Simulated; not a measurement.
InGaP₂ as one 8-atom ordering (Cm) on the zincblende lattice, relaxed with r2SCAN. The symmetry is Cm (No. 8, monoclinic); conventional cell a = 13.289 Å, b = 4.004 Å, c = 6.978 Å, β = 99.8°, 22.87 Å³ an atom. Ga has 4 P at 2.37–2.39 Å; In has 4 P at 2.53–2.55 Å; Ga has 4 P at 2.36–2.40 Å; In has 4 P at 2.53–2.56 Å; P has 2 Ga at 2.39 Å and 2 In at 2.55 Å; P has 2 Ga at 2.37 Å and 2 In at 2.53 Å; P has 3 Ga at 2.37–2.40 Å and 1 In at 2.56 Å; P has 1 Ga at 2.36 Å and 3 In at 2.53–2.54 Å.

```cif
data_structure
_symmetry_space_group_name_H-M 'P 1'
_symmetry_Int_Tables_number 1
_cell_length_a 6.9395
_cell_length_b 6.9395
_cell_length_c 6.9777
_cell_angle_alpha 99.389
_cell_angle_beta 99.389
_cell_angle_gamma 33.538
_cell_volume 182.93
loop_
_atom_site_label
_atom_site_type_symbol
_atom_site_fract_x
_atom_site_fract_y
_atom_site_fract_z
_atom_site_occupancy
Ga1 Ga 0.99793 0.99793 0.99365 1
In1 In 0.50225 0.50225 0.50533 1
Ga2 Ga 0.25285 0.25285 0.75541 1
In2 In 0.74721 0.74721 0.24346 1
P1 P 0.55273 0.55273 0.16872 1
P2 P 0.07203 0.07203 0.70774 1
P3 P 0.81670 0.81670 0.92344 1
P4 P 0.30830 0.30830 0.45225 1
```

3 runs of the program on this cell differ in the functional (and in the settings that go with it). Levels are in eV from each run's valence top; v1 is the last filled band, c1 the first empty one.

Run A, mean stress +0.1 GPa (compression positive):
```tsv
point	v2	v1	c1	c2
Γ	-0.08	0.00	1.86	2.14
C	-2.02	-1.37	3.19	3.24
Y₂	-0.62	-0.50	2.15	2.25
M₂	-0.90	-0.47	2.76	2.94
D	-1.54	-1.39	2.55	2.60
A	-1.03	-0.85	2.96	3.24
```

Run B, mean stress 0.0 GPa (compression positive):
```tsv
point	v2	v1	c1	c2
Γ	-0.09	0.00	1.46	1.69
C	-1.95	-1.33	2.74	2.79
Y₂	-0.60	-0.47	1.70	1.82
M₂	-0.87	-0.45	2.28	2.44
D	-1.49	-1.34	2.14	2.19
A	-1.01	-0.81	2.46	2.72
```

Run C, mean stress +2.0 GPa (compression positive):
```tsv
point	v2	v1	c1	c2
Γ	-0.09	0.00	1.00	1.35
C	-1.87	-1.27	2.45	2.50
Y₂	-0.57	-0.45	1.37	1.55
M₂	-0.83	-0.43	2.01	2.13
D	-1.43	-1.29	1.88	1.94
A	-0.99	-0.78	2.17	2.40
```

**Question.** Match the runs to PBE, r2SCAN, HSE06.

**Answer.** A is HSE06, B is r2SCAN, C is PBE. In order of the gap: PBE 1.00, r2SCAN 1.46, HSE06 1.86 eV.

Simulation only: spin-unpolarised, and no claim that this is the phase found in nature.

Spin-orbit coupling is left out, which matters wherever the heavy atoms make up the band edges.

The stress of a hybrid is loosely converged in these runs.

The meshes of the hybrids are coarse, so their gaps aren't converged to the digits shown.

Wall-clock times with 8 atoms in the input: PBE band structure, 32 s on 2 threads; r2SCAN single point, 36 s on 2 threads; HSE06 single point, 85 s on one NVIDIA H100 GPU, with 2 threads; PBE relaxation, 1.8 min on 2 threads; r2SCAN relaxation, 2.4 min on 2 threads. They ran on 2 threads of AMD EPYC 7R13 (Zen 3), plus one NVIDIA H100 GPU for one of the runs. Launch command of the longest: `dft run input.yaml --threads 2 --pin off --max-ram 29491MiB --backend cpu --events-out ev --progress --plain --runs-dir out`. Each time covers all that its run computed. The hosts were shared with other jobs. The program was a development build.
